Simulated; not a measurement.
Understanding LiCmO2 in the NaFeO2-type structure from first principles

Method: PBE+U (U_eff = 4 eV on Cm 5f), scalar-relativistic; collinear spin; PAW, 420 eV, 8×8×4 k-mesh, Gaussian smearing of 0.05 eV. The datasets are the program's generated set soft_2.

The cell came from substitution into a structure type; whether the compound takes it is for experiment to say.

The relaxed structure (symmetry read at 0.01 Å). It takes space group R-3m (No. 166, trigonal). The conventional cell has a = 3.512 Å, b = 3.512 Å, c = 15.452 Å, α = 90.00°, β = 90.00°, γ = 120.00°. Li (site symmetry -3m) has 6 O at 2.42 to 2.43 Å as nearest neighbours. Cm (site symmetry -3m) is surrounded by 6 O at 2.38 Å. O (site symmetry 3m) is surrounded by 3 Cm at 2.38 Å and 3 Li at 2.42 to 2.43 Å. (Shells end 15 % past the nearest neighbour.)

Results at this level of theory:

| Item | Value |
| --- | --- |
| Volume | 13.76 Å³/atom |
| Band gap | 3.11 eV |
| Smallest direct gap | 3.11 eV (over both spins) |
| Magnetic state | antiferromagnetic |
| Site spin moments | Cm 6.40, -6.40 μB |
| Spin moment of the cell | 0.00 μB |
| Bader charges | Li 0.90; Cm 1.92; O -1.41 e |
| f electrons (orthogonalised atomic orbitals) | Cm 7.13 |

Formal charges Li⁺, Cm³⁺, O²⁻ leave Cm³⁺ with an open 5f⁷ shell. A part-filled shell gives a gap only if something splits it: here on each such atom exchange fills one spin channel and leaves the other empty, so the half-filled shell acts almost as a closed one, and the gap is 3.11 eV.

It is direct, 3.11 eV. Within 0.6 eV of the edges the projected states are 74 % O 2p at the top of the valence band and 48 % Cm 6d at the bottom of the conduction band. The conduction edge mixes several shells, so no single label fits the gap.

Hund's first rule gives Cm³⁺ with 7 f electrons 7 unpaired spins, a spin moment of 7 μB; the run has 6.40 μB on Cm (atomic spheres) and 7.13 f electrons on orthogonalised orbitals. The moment is close to the ion's, so in this run the shell is localised and nearly fully polarised.

Shannon's ionic radii give a check on the bond lengths: Li⁺ with 6 neighbours 0.76 Å + O²⁻ 1.40 Å = 2.16 Å against a computed mean of 2.42 Å; Cm³⁺ with 6 neighbours 0.97 Å + O²⁻ 1.40 Å = 2.37 Å against a computed mean of 2.38 Å. The largest miss is 12 %; bonds longer than the sum point to crowding of the anions, a structure that doesn't suit these ions, or a functional that overestimates volumes.

Bader charges against formal ones: Li +0.90 (+1), Cm +1.92 (+3), O −1.41 (−2). The cations give up 71 % of the formal charge; Bader charges stay under formal ones because the anions' density reaches into the cations' basins.

For elements this heavy, spin–orbit coupling would shift levels and gaps; it isn't included here. The run wasn't fully tested for a lower electronic state. Site moments are of spin, integrated over atomic spheres.

Cost: the run behind this (8 atoms in its input, 2 SCF iterations) needed 5.4 min of wall time on 2 threads of Arm Neoverse N1. The command was `dft run input.yaml --threads 2 --pin off --max-ram 3072MiB --backend cpu --events-out ev --progress --plain --runs-dir out`. The host was shared with other jobs. The program was a development build.
